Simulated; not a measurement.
From three elastic constants to directional properties of SiC

Computed with DFT HSE06, scalar-relativistic, plane waves, PAW. Cutoff 420 eV, 14×14×14 k-points (Γ-centred), Fermi-Dirac smearing of 0.15 eV. No spin polarisation.

The cell is fixed (symmetry leaves no force on the atoms) and stands under 0.2 GPa:
```cif
data_structure
_symmetry_space_group_name_H-M 'P 1'
_symmetry_Int_Tables_number 1
_cell_length_a 2.8345
_cell_length_b 2.8345
_cell_length_c 2.8345
_cell_angle_alpha 60.000
_cell_angle_beta 60.000
_cell_angle_gamma 60.000
_cell_volume 16.10
loop_
_atom_site_label
_atom_site_type_symbol
_atom_site_fract_x
_atom_site_fract_y
_atom_site_fract_z
_atom_site_occupancy
C1 C 0.00000 0.00000 0.00000 1
Si1 Si 0.50000 0.50000 0.50000 1
```

The cell is the ideal cubic rocksalt prototype; this isn't the usual structure of the compound. In a metal, frequencies and elastic constants depend on the k mesh and the smearing, soft modes and shear constants most.

With ions relaxed, on the cubic axes: C11 = 509.9, C12 = 181.3, C44 = 430.9 GPa. The density is 4.135 g/cm³.

Question: Is the crystal stable against strain, and how anisotropic is it?

Answer: Born's conditions hold: C11 + 2C12 = 872.4, C11 − C12 = 328.6 and C44 = 430.9 GPa are all positive. B = (C11 + 2C12)/3 = 290.8 GPa. The two shear moduli are C44 and C′ = (C11 − C12)/2 = 164.3 GPa, so Zener's ratio is A = C44/C′ = 2.62: the tetragonal shear C′ is the soft one, as in many fcc and bcc metals and zincblende crystals. The Cauchy pressure C12 − C44 is -249.7 GPa; it would vanish for pair forces between atoms on inversion centres at zero pressure, and a negative value is usual with directional bonding, though many-body forces give one in some ionic oxides too.

Question: Give the sound speeds along the three symmetry directions.

Answer: The Christoffel equation gives ρv² for each branch:
| direction | branch | ρv² | GPa | v (m/s) |
| --- | --- | --- | --- | --- |
| [100] | L | C11 | 509.9 | 11105 |
| [100] | T (×2) | C44 | 430.9 | 10209 |
| [110] | L | (C11 + C12 + 2C44)/2 | 776.5 | 13704 |
| [110] | T, u ∥ [001] | C44 | 430.9 | 10209 |
| [110] | T, u ∥ [1-10] | (C11 − C12)/2 | 164.3 | 6304 |
| [111] | L | (C11 + 2C12 + 4C44)/3 | 865.4 | 14467 |
| [111] | T (×2) | (C11 − C12 + C44)/3 | 253.2 | 7825 |

Question: How does Young's modulus depend on direction?

Answer: Inverting gives S11 = 2.411, S12 = -0.632, S44 = 2.321 TPa⁻¹. Along a unit vector (l, m, n), 1/E = S11 − 2(S11 − S12 − S44/2)(l²m² + m²n² + n²l²), where the last bracket is 0, 1/4 and 1/3 for [100], [110] and [111]: E = 415, 681 and 865 GPa. With A > 1 the body diagonal is stiffest. For a film on (001), the biaxial modulus is C11 + C12 − 2C12²/C11 = 562 GPa and the normal strain is −2C12/C11 = -0.71 times the in-plane one.

Cost: 2 runs of about 29 core-minutes in all, on Arm Neoverse V2 (shared hosts).

The stiffness runs against simple bond counting. In rocksalt the nearest neighbours lie along the cube axes, so the tetragonal shear stretches and compresses bonds, while the C44 shear changes only their angles to first order. Nearest-neighbour springs alone would therefore make C44 the soft modulus, yet it is 430.9 GPa against 164.3 GPa for C′, and Young's modulus peaks along the body diagonal, where no nearest-neighbour bond points. Resistance to angular distortion must come from beyond such springs, probably from directional Si–C bonding together with Coulomb and second-neighbour forces, which the elastic constants alone can't separate. Symmetry also helps: every atom sits on an inversion centre, so a uniform strain induces no internal displacement of the sublattices, whereas in zincblende that relaxation softens C44.

The positive Born combinations support stability of this phase against small homogeneous strains only. They don't exclude a phonon instability at finite wavevector, or a transformation to the tetrahedrally bonded polytypes that are favoured at ambient pressure.
